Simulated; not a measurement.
⁶⁷Zn NMR of the central transition in ZnHOF

Cell: a structure deposited in the COD, ions relaxed with PBE at fixed cell.

Space group Pnma (No. 62); a = 10.2280, b = 3.1125, c = 4.7165 Å.

```
site  Wyckoff  site symmetry       x       y       z
  Zn       4c            .m.  0.1282  0.7500  0.5249
   H       4c            .m.  0.9141  0.7500  0.9036
   O       4c            .m.  0.4418  0.7500  0.7952
   F       4c            .m.  0.1936  0.2500  0.8020
```

One atom of each set is listed.

Level of theory: DFT, r2SCAN, plane waves and PAW, scalar-relativistic, 500 eV cutoff, Γ-centred 2×7×5 k-points, Fermi–Dirac smearing 0.02 eV.

⁶⁷Zn has I = 5/2 and Q = 122.0 mb (Pyykkö 2018); at 28.2 T its Larmor frequency is ν₀ = 75.3 MHz. Only the quadrupole interaction is simulated: positions count from each site's isotropic chemical shift, and shift anisotropy, dipolar and J coupling are left out.

Task: Simulate the second-order pattern (static powder, Gaussian broadening 1 kHz) of site Zn (3 O at 2.03–2.09 Å, 3 F at 2.10–2.14 Å).

Result: The calculation gives C_Q = -7.27 MHz and η = 0.17, so ν_Q = 1.09 MHz and the centre of gravity lies at -56.5 ppm (-4.25 kHz).

offset (kHz), height and a bar:
```
   -18.03          0 
   -17.11          5 ##
   -16.19         38 ###########
   -15.28         56 #################
   -14.36         61 ##################
   -13.44         68 #####################
   -12.53         83 #########################
   -11.61        100 ##############################
   -10.69         81 ########################
    -9.77         67 ####################
    -8.86         60 ##################
    -7.94         56 #################
    -7.02         53 ################
    -6.11         50 ###############
    -5.19         49 ###############
    -4.27         48 ##############
    -3.36         47 ##############
    -2.44         46 ##############
    -1.52         46 ##############
    -0.61         46 ##############
     0.31         40 ############
     1.23         37 ###########
     2.14         39 ############
     3.06         42 #############
     3.98         46 ##############
     4.89         53 ################
     5.81         66 ####################
     6.73         93 ############################
     7.65         79 ########################
     8.56         42 ############
     9.48          5 ##
    10.40          0
```

The largest force is 0.4 eV/Å, so the atoms aren't at the calculated equilibrium and relaxing them would move these values. With these PAW files V_zz is typically within 2 to 3 % of all-electron values, but misses above 10 % occur on Zn. The entry's hydrogen positions were far off; the other atoms hardly move on relaxation.

Cost: the run behind this (16 atoms in its input) took 46 s on one thread of Arm Neoverse V2. Launch command: `dft run input.yaml --threads 1 --pin off --max-ram 2560MiB --backend cpu --events-out ev --progress --plain --runs-dir out`. The host was shared with other jobs. The program was a development build.
